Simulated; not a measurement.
**CuO: what relativity and spin–orbit coupling change**

```
Cu O
1.0
     0.00000    2.26180    2.26180
     2.26180    0.00000    2.26180
     2.26180    2.26180    0.00000
Cu O
1 1
Cartesian
  0.0000 0.0000 0.0000
  1.1309 1.1309 1.1309
```

Atom numbers follow the list: Cu1, O2.

The structure comes from a relaxation in the same program, started in the zincblende type, and has space group F-43m. Whether it is a known phase or the ground state wasn't checked.

One fixed cell is solved with PBE by all-electron LAPW under different relativistic treatments. Pressure is positive in compression.

Settings: a Γ-centred 16×16×16 k mesh, Fermi–Dirac smearing of 0.05 eV, basis error target 1 meV/atom, no spin polarisation.

```
                 setting  P (GPa)  lowest level at Γ above −25 eV, from the valence-band top or, without a gap, the Fermi level (eV)
     scalar-relativistic     0.05                                                                                             -18.93
        non-relativistic     1.96                                                                                                  ?
with spin–orbit coupling        ?                                                                                             -18.94
```

Question: Give the missing entry: row "with spin–orbit coupling", column "P (GPa)".

Answer: 0.09.

Question: Fill in "lowest level at Γ above −25 eV, from the valence-band top or, without a gap, the Fermi level (eV)" for the row "non-relativistic".

Answer: -18.76.

Time and hardware: 3 timed runs behind this (inputs of 2 atoms) needed 46 s to 4.5 min of wall time each, on one thread of AMD EPYC 7R43 (Zen 3) or Arm Neoverse V2. Launch command: `dft run input.yaml --threads 1 --pin off --max-ram 2048MiB --backend cpu --events-out ev --progress --plain --runs-dir out`. The hosts were shared with other jobs. The program was a development build.
